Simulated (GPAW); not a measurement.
Runs of GPAW 26.7.0 on AlCl. The structure is cubic, space group Fm-3m (No. 225). The conventional cell has a = 5.697 Å, b = 5.697 Å, c = 5.697 Å, α = 90.00°, β = 90.00°, γ = 90.00°. Around Al (site symmetry m-3m) lie 6 Cl at 2.85 Å. Cl (site symmetry m-3m) has 6 Al at 2.85 Å as nearest neighbours. The cell was built by a generator and needn't be a form met in nature.

| task | level | potentials or basis | smearing | response ecut | maxiter | response k mesh | response bands | kernels | gap on the mesh (eV) |
| --- | --- | --- | --- | --- | --- | --- | --- | --- | --- |
| dielectric tensor | LDA | the program's PAW data sets (release 1.2.1) made for this functional, pw | fermi-dirac 0.001 eV | 80 eV | 150 | 20 × 20 × 20 | 25 | ["RPA"] | 0.82 |
| single point | PBE | GPAW PAW data sets (gpaw-data 1.2.1), pw | fermi-dirac 0.05 eV | - | 120 | - | - | - | 0.89 |
| dielectric tensor | AM05 | PAW data sets generated in the run's folder for this functional, pw | fermi-dirac 0.001 eV | 80 eV | 150 | 20 × 20 × 20 | 25 | ["RPA"] | 0.81 |
| dielectric tensor | PBE | GPAW PAW data sets (gpaw-data 1.2.1), pw | fermi-dirac 0.001 eV | 80 eV | 150 | 20 × 20 × 20 | 25 | ["RPA"] | 0.89 |
| dielectric tensor | RPBE | the program's PAW data sets (release 1.2.1) made for this functional, pw | fermi-dirac 0.001 eV | 80 eV | 150 | 20 × 20 × 20 | 25 | ["RPA"] | (a) |
| dielectric tensor | PBEsol | PAW data sets generated in the run's folder for this functional, pw | fermi-dirac 0.001 eV | 80 eV | 150 | 20 × 20 × 20 | 25 | ["RPA"] | 0.77 |

Alike in all rows: no spin polarisation; cell as given; k mesh 7 × 7 × 7; cutoff (eV) 500.

Question: Estimate the missing entries.

Answer: (a) 0.93.

Caveats: the long-wavelength limit can be off by a per cent or two (some runs); an odd mesh through Γ misses points on the zone boundary, where band edges often lie (some runs).

Run times: 6 timed runs behind this (inputs of 2 atoms) needed 7.4 s to 3.3 min of wall time each (median 3.3 min), on one thread of Arm Neoverse V1. Of these: PBE single point, 7.4 s. The hosts were shared with other jobs.
